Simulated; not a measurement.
# Relaxation: CsTiCl3

Launch command:

```bash
dft run input.yaml --threads 2 --pin off --max-ram 4096MiB --backend cpu --events-out ev --progress --plain --runs-dir out
```

input.yaml:

```yaml
crystal:
  lattice:
    - [5.28649504, 0.0, 0.0]
    - [0.0, 5.28649504, 0.0]
    - [0.0, 0.0, 5.28649504]
  atoms:
    - { symbol: Ti, position: [0.0, 0.0, 0.0], spin: 2.0 }
    - { symbol: Cl, position: [0.5, 0.0, 0.0] }
    - { symbol: Cl, position: [0.0, 0.5, 0.0] }
    - { symbol: Cl, position: [0.0, 0.0, 0.5] }
    - { symbol: Cs, position: [0.5, 0.5, 0.5] }
  symmetry: { detect: false, time_reversal: true }
kpoints:
  mp_grid: { grid: [5, 5, 5], shift: [0, 0, 0] }
magnetization:
  spin_polarized: true
scf:
  occupations: { method: fermi_dirac }
  lower_state_search: "off"
hamiltonian:
  pseudopotentials: { kind: paw }
  xc: pbe
  hubbard:
    projectors: all-electron-ortho-atomic
    sites: [{ species: Ti, l: d, u_eff: 3.05 }]
basis:
  ecutwfc: 420
  fft_grid_basis: typed
relax:
  max_steps: 60
  cell: { p_target: 20.0 }
  f_tol: 0.03
output:
  forces: true
  stress: true
  eigenvalues: true
  bader: true
  populations: true
  elf: true
  write_potential: true
  volumetric_format: npy
  dos:
    e_range: [-12, 8]
    de: 0.05
    projected: { site_lists: { Cl: [Cl], Cs: [Cs], Ti: [Ti] } }
checkpoint:
  read: saved_state
```

Origin of the cell: a known structure type with other elements, at an estimated volume, so it need not be a known compound.

The smearing width isn't typed, so it takes its default of 0.1 eV.

The saved state is a converged single point of the same cell, with its larger moments on Ti1 up.

The program first moved the atoms by about 0.01 Å at random, to leave a saddle point that the symmetry would hold.

Steps («new basis» is an SCF on plane waves selected anew at the same cell):

```
step  ΔH (meV/atom)  max force component (eV/Å)  P (GPa)  volume (Å³)  SCF iterations   step was
   1            0.0                       0.054    -0.57       147.74               5   accepted
   2         -466.6                       0.055     4.98       127.17               7   accepted
   3         -703.6                       0.046    15.85       108.71               9   accepted
   4         -714.7                       0.007    21.31       103.00               8   accepted
   5         -715.7                       0.002    19.93       104.32               5   accepted
   6         -715.7                       0.001    20.00       104.25               4   accepted
   7         -715.1                       0.001    20.00       104.25               6  new basis
```

Step 1, with forces in eV/Å:

```xyz
5
Lattice="5.286 0.000 0.000 0.000 5.286 0.000 0.000 0.000 5.286" Properties=species:S:1:pos:R:3:forces:R:3 pbc="T T T" step=1
Ti    0.001   -0.010   -0.002    0.000    0.054    0.026
Cl    2.645    0.009    0.004   -0.004   -0.004    0.002
Cl   -0.004    2.652    0.004    0.008   -0.047    0.003
Cl    0.001    0.007    2.651    0.003   -0.002   -0.028
Cs    2.649    2.647    2.650   -0.006   -0.001   -0.004
```

Step 2, with forces in eV/Å:

```xyz
5
Lattice="5.029 0.000 0.000 0.000 5.029 0.000 0.000 0.000 5.029" Properties=species:S:1:pos:R:3:forces:R:3 pbc="T T T" step=2
Ti    0.001   -0.005    0.000    0.004    0.055    0.029
Cl    2.516    0.009    0.005   -0.005   -0.006    0.002
Cl   -0.004    2.518    0.004    0.009   -0.048    0.003
Cl    0.001    0.007    2.519    0.003   -0.003   -0.028
Cs    2.520    2.518    2.521   -0.012    0.003   -0.006
```

Step 3, with forces in eV/Å:

```xyz
5
Lattice="4.773 0.002 0.002 0.002 4.773 0.002 0.002 0.002 4.773" Properties=species:S:1:pos:R:3:forces:R:3 pbc="T T T" step=3
Ti    0.002    0.000    0.003   -0.001   -0.034   -0.018
Cl    2.387    0.009    0.005    0.005   -0.012   -0.003
Cl   -0.001    2.384    0.005    0.007    0.046   -0.001
Cl    0.002    0.007    2.388    0.000   -0.009    0.026
Cs    2.391    2.392    2.393   -0.011    0.008   -0.003
```

Step 4, with forces in eV/Å:

```xyz
5
Lattice="4.688 0.008 0.008 0.008 4.688 0.008 0.008 0.008 4.688" Properties=species:S:1:pos:R:3:forces:R:3 pbc="T T T" step=4
Ti    0.003    0.002    0.004   -0.002    0.002   -0.001
Cl    2.346    0.008    0.007    0.001    0.004    0.000
Cl    0.004    2.346    0.007   -0.001   -0.003    0.000
Cl    0.005    0.007    2.348   -0.004    0.005   -0.001
Cs    2.351    2.357    2.355    0.007   -0.007    0.001
```

Step 7, with forces in eV/Å:

```xyz
5
Lattice="4.706 0.009 0.009 0.009 4.706 0.009 0.009 0.009 4.706" Properties=species:S:1:pos:R:3:forces:R:3 pbc="T T T" step=7
Ti    0.002    0.002    0.004   -0.001    0.000   -0.001
Cl    2.355    0.009    0.008    0.000    0.000    0.000
Cl    0.005    2.355    0.008    0.000    0.000    0.000
Cl    0.005    0.009    2.357    0.000    0.000    0.000
Cs    2.363    2.366    2.366    0.001   -0.001    0.000
```

| Item | Value |
| --- | --- |
| Enthalpy lowered by | 715.1 meV/atom |
| Volume change | -29.44 % |
| Final pressure | 20.00 GPa |
| Relaxation steps listed | 7 |
| Site moments at the end (small spheres, which read low) | Ti1 +1.4 μB |
| Total moment | 2.00 μB |

Caveats: the displaced walk ended near the symmetry of the start; the magnetic state was chosen at the start cell and may not be the lowest after relaxing; the program displaced the start to leave a saddle point.

The run took 5 min on 2 threads of Arm Neoverse V1 (shared host), peak memory 0.77 GiB, from a saved density.
